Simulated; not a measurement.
Here is an unrelaxed guess for CsZnRuC6N6.

```xyz
15
Lattice="0.0000 5.0720 5.0720 5.0720 0.0000 5.0720 5.0720 5.0720 0.0000" Properties=species:S:1:pos:R:3 pbc="T T T"
Cs    7.6080    7.6080    7.6080
Zn    0.0000    0.0000    0.0000
Ru    5.0720    5.0720    5.0720
C     1.9170    5.0720    5.0720
C     5.0720    5.0720    1.9170
C     5.0720    8.2270    5.0720
C     8.2270    5.0720    5.0720
C     5.0720    5.0720    8.2270
C     5.0720    1.9170    5.0720
N     3.0870    5.0720    5.0720
N     5.0720    5.0720    3.0870
N     5.0720    7.0570    5.0720
N     7.0570    5.0720    5.0720
N     5.0720    5.0720    7.0570
N     5.0720    3.0870    5.0720
```

These are results of DFT PBE, scalar-relativistic, plane waves, PAW, not measurements. Settings: cutoff 420 eV, Γ-centred mesh 4×4×4 on the computed 15-atom cell, Gaussian smearing of 0.10 eV; collinear spin from starting moments 0.0 0.0 1.0 0.0 0.0 0.0 0.0 0.0 0.0 0.0 0.0 0.0 0.0 0.0 0.0 μB.

The zero of energy is the elements' standard structures at the same level (N₂ as a molecule); no fitted shifts are applied.

Problem. How far from equilibrium is it?

Solution. The pressure is 9.3 GPa (it wants to expand), the largest force is 2.86 eV/Å, and the energy is +0.48 eV/atom against the elements. The shortest distance is 1.17 Å.

Problem. Is it a good guess?

Solution. A fair one: relaxing gains about 0.17 eV/atom (the start's value is from the coarse mesh, so the gain is rough) in 12 ionic steps and ends at +0.31 eV/atom on the finer mesh. The symmetry stays F-43m (No. 216). The volume per atom grows by 21.0 %, from 17.4 to 21.0 Å³. The shortest distance stays 1.17 Å (C–N). Conventional cell: a = 10.809 Å. Cs has 12 C at 3.85 Å and 12 N at 3.88 Å; Zn is surrounded by 6 C at 2.23 Å; Ru is surrounded by 6 N at 2.00 Å; around C lie 1 N at 1.17 Å, 1 Zn at 2.23 Å, 4 C at 3.15 Å, 1 Ru at 3.18 Å, 4 N at 3.76 Å and 2 Cs at 3.85 Å; N has 1 C at 1.17 Å, 1 Ru at 2.00 Å, 4 N at 2.83 Å, 1 Zn at 3.40 Å, 4 C at 3.76 Å and 2 Cs at 3.88 Å.

The last run used collinear spin, a 6×6×6 mesh for its 15-atom cell and Gaussian smearing of 0.10 eV. The reference form of C is held partly by dispersion forces, which this level lacks. Another magnetic order may lie lower. The relaxation can't lower the symmetry of the start, and the grade says only how near the guess is to its own end. Symmetry constrained the relaxation, so the result can be a saddle point.

Wall times with 15 atoms in the input, where recorded: PBE single point, 42 s; PBE cell relaxation (2 runs), 2.2 to 3.2 min each. They ran on 4 threads of Intel Xeon at 2.5 GHz (Skylake/Cascade Lake). Launch command: `dft run input.yaml --threads 4 --pin off --max-ram 8192MiB --backend cpu --events-out ev --progress --plain --runs-dir out`. Each time covers all that its run computed. The hosts were shared with other jobs. The program was a development build.
